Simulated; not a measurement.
Cu Kα1 powder pattern (kinematic, no thermal factors).
```
2θ (°)  relative intensity
 11.22                   2
 15.89                   1
 19.50                   3
 22.56                   1
 22.68                   1
 25.37                   2
 27.71                  98
 27.81                 100
 30.08                   3
 32.09                  11
 32.20                  20
 34.10                   1
 34.12                   2
 36.10                   2
 41.34                   2
 44.58                   3
 46.06                  19
 46.10                  77
 46.31                  20
 54.57                  14
 54.63                  14
 54.66                  27
 54.83                  27
 57.24                   4
 57.46                   4
 67.12                   6
 67.38                  12
 73.04                   1
 74.15                   5
 74.17                  10
 74.31                  11
 74.58                   5
 76.41                   4
 76.47                   2
 76.59                   3
 76.85                   2
 85.25                   6
 85.34                  11
 85.44                   6
 85.71                  12
```

The pattern is computed from a structure relaxed with DFT PBE, scalar-relativistic, plane waves, PAW. No spin polarisation. Its elements are Cd, S, Zn.

Give the structure.

Zn₃CdS₄.
Space group Pmm2 (No. 25). a = 3.917 Å, b = 7.876 Å, c = 5.574 Å, α = 90.00°, β = 90.00°, γ = 90.00°
| atom | site | symmetry | x | y | z |
| --- | --- | --- | --- | --- | --- |
| Zn | 2h | m.. | 0.5000 | 0.2595 | 0.4995 |
| Zn | 1b | mm2 | 0.0000 | 0.5000 | 0.9990 |
| Cd | 1a | mm2 | 0.0000 | 0.0000 | 0.9981 |
| S | 1c | mm2 | 0.5000 | 0.0000 | 0.2864 |
| S | 2g | m.. | 0.0000 | 0.2651 | 0.7380 |
| S | 1d | mm2 | 0.5000 | 0.5000 | 0.2414 |

A pattern alone doesn't exclude other cells with like lines; this is the one computed.

The cell was found from a structure generator's guess, not taken from experiment.

Wall times with 8 atoms in the input, where recorded: PBE cell relaxation, 4 min; PBE single point, 7.4 min. They ran on one thread of Arm Neoverse V1. Launch command: `dft run input.yaml --threads 1 --pin off --max-ram 2560MiB --backend cpu --events-out ev --progress --plain --runs-dir out`. The times give a sense of scale, and aren't a controlled comparison. The hosts were shared with other jobs. The program was a development build.
